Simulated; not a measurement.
# Notes on RuSe₂

```
CELL_PARAMETERS angstrom
5.94360 -0.40068 0.75444
0.32930 5.46372 -0.05971
-0.01240 -0.62926 6.89778
ATOMIC_POSITIONS crystal
Ru 0.93305 0.49819 0.28985
Ru 0.65056 0.49864 0.66226
Ru 0.47377 0.99744 0.70276
Ru 0.67554 0.18369 0.03948
Se 0.19509 0.60022 0.71604
Se 0.43358 0.68904 0.37801
Se 0.39644 0.56503 0.01792
Se 0.39263 0.22895 0.38764
Se 0.76136 0.98932 0.36632
Se 0.01568 0.19097 0.60423
Se 0.16052 0.91591 0.20371
Se 0.12736 0.21374 0.94948
```

Level: r2SCAN, no spin polarisation; 500 eV; 3×4×3 (shifted by 0, 0, 0.5 steps) mesh; fermi-dirac occupations (width 0.1 eV); the program, fixed geometry.

**Formation energy.** 1.18 eV an atom against the elements' usual phases (free molecules for gases, crystals otherwise, with no correction for O₂ or N₂), so at this geometry it isn't bound against them. Relaxing would lower it.
**At the Fermi level.** It is a metal, with about 14 states/eV a cell as the mean within 0.25 eV of the Fermi level, mostly Ru d (70 %) and Se p (22 %).
**Stress.** The pressure is 4.5 GPa (compression positive), so with the atoms held at these fractions the cell would first expand; the forces are large, so a full relaxation may end otherwise. The principal stresses 0.2, 3.6, 9.7 GPa differ, so its shape would change too.
**Forces.** The largest is on Se7: 4.10 eV/Å, components (3.77, -1.06, -1.20). It makes 142° with the line to a nearest neighbour, Se11 at 2.53 Å, pointing away from it.

Origin: a disordered cell, so it need not be a known compound. Caveats: many states at the Fermi level without spin polarisation, so a magnetic state may lie lower; the k mesh is coarse if the cell is a metal; atoms or cell far from equilibrium.

Time and hardware: the run behind this (12 atoms in its input) took 2.5 min of wall time on 2 threads (processor not recorded). The program was a development build.
